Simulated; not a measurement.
# Relaxing Ge

Computed with DFT PBEsol, scalar-relativistic, plane waves, PAW. Cutoff 420 eV, Γ-centred k mesh, Gaussian smearing, no spin polarisation in the final step.

The start puts Ge on the alpha-mercury structure type (R-3m, No. 166), at a guessed volume.

```xyz
1
Lattice="1.7000 0.9815 2.1953 -1.7000 0.9815 2.1953 0.0000 -1.9630 2.1953" Properties=species:S:1:pos:R:3 pbc="T T T"
Ge    0.0000    0.0000    0.0000
```

Cell and atoms relax at zero pressure; the relaxation can't lower the symmetry of the start. After a coarse first stage the cell is made exact in the group found at 0.06 Å.

Energies count from the standard state of Ge at the same level.

Task: Describe the relaxed structure.

Result: It ends in Fm-3m (No. 225). The result has the fcc structure. Conventional cell: a = 4.204 Å. Ge is coordinated by 12 Ge at 2.97 Å.

```xyz
1
Lattice="0.0000 2.1020 2.1020 2.1020 0.0000 2.1020 2.1020 2.1020 0.0000" Properties=species:S:1:pos:R:3 pbc="T T T"
Ge    0.0000    0.0000    0.0000
```

Task: What are its volume, energy, density and gap?

Result: The volume per atom is 18.57 Å³ and the density is 6.49 g/cm³. The energy over the standard structure is 0.28 eV/atom and the gap on the 21×21×21 mesh is 0 eV (a metal).

The final run used a 21×21×21 mesh on its 1-atom cell and 0.10 eV smearing. For metals, differences of a few meV/atom aren't resolved. Symmetry constrained the relaxation, so the result can be a saddle point. The steps took about 2.6 core-minutes in all.

This fcc form isn't the element's structure at ambient conditions.